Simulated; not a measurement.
## A relaxed cell of Te$_{4}$PbSe against its rivals

Atoms and cell were relaxed at zero pressure (6.5 % in volume from the start). The relaxed cell:

```yaml
crystal:
  lattice:
    - [0.00000, 7.59274, 0.00000]
    - [7.59274, 0.00000, 0.00000]
    - [3.79637, 3.79637, -7.72203]
  atoms:
    - { symbol: Pb, position: [0.50000, 0.50000, 0.00000] }
    - { symbol: Pb, position: [0.25000, 0.75000, 0.50000] }
    - { symbol: Se, position: [0.00000, 0.00000, 0.00000] }
    - { symbol: Se, position: [0.75000, 0.25000, 0.50000] }
    - { symbol: Te, position: [0.14909, 0.39659, 0.89879] }
    - { symbol: Te, position: [0.14659, 0.20211, 0.39879] }
    - { symbol: Te, position: [0.95211, 0.70462, 0.89879] }
    - { symbol: Te, position: [0.45462, 0.39909, 0.39879] }
    - { symbol: Te, position: [0.60091, 0.85341, 0.60121] }
    - { symbol: Te, position: [0.60341, 0.04789, 0.10121] }
    - { symbol: Te, position: [0.79789, 0.54538, 0.60121] }
    - { symbol: Te, position: [0.29538, 0.85091, 0.10121] }
```

Space group I4_1/a (No. 88); conventional cell a = 7.593 Å, b = 7.593 Å, c = 15.444 Å, α = 90.00°, β = 90.00°, γ = 90.00°.

Method: r2SCAN, PAW datasets, plane waves to 500 eV, 4×4×4 Γ-centred mesh, gaussian occupations of width 0.030 eV. Spin: none; no U, no spin-orbit coupling.

What is its formation energy?

0.063 eV an atom at 0 K against the elements' lowest computed crystals and the free molecules of gases, with no empirical correction.

Does it lie on the convex hull?

Among the phases that we computed and relaxed alike, the lowest mixture with other formulas is 67 % Te + 33 % PbSe (shares of atoms). The cell lies 287 meV an atom above it, so it would gain by splitting into them.

The start was: a known structure type with other elements put in, at an estimated volume. An invented cell need not be a known compound.

Caveats: differences under 20 meV an atom lie within the error of meshes and cutoff; the relaxation keeps the start's symmetry, so a distorted cell may lie lower; no spin-orbit coupling, which can move compounds of heavy elements by tens of meV.

Timing: the run behind this (12 atoms in its input) took 19 min of wall time on 2 threads of Intel Xeon Platinum 8259CL (Skylake/Cascade Lake), with a peak memory of 2.4 GiB. The command was `dft run input.yaml --threads 2 --pin off --max-ram 3584MiB --backend cpu --events-out ev --progress --plain --runs-dir out`. The host was shared, so the time is rough. The program was a development build.
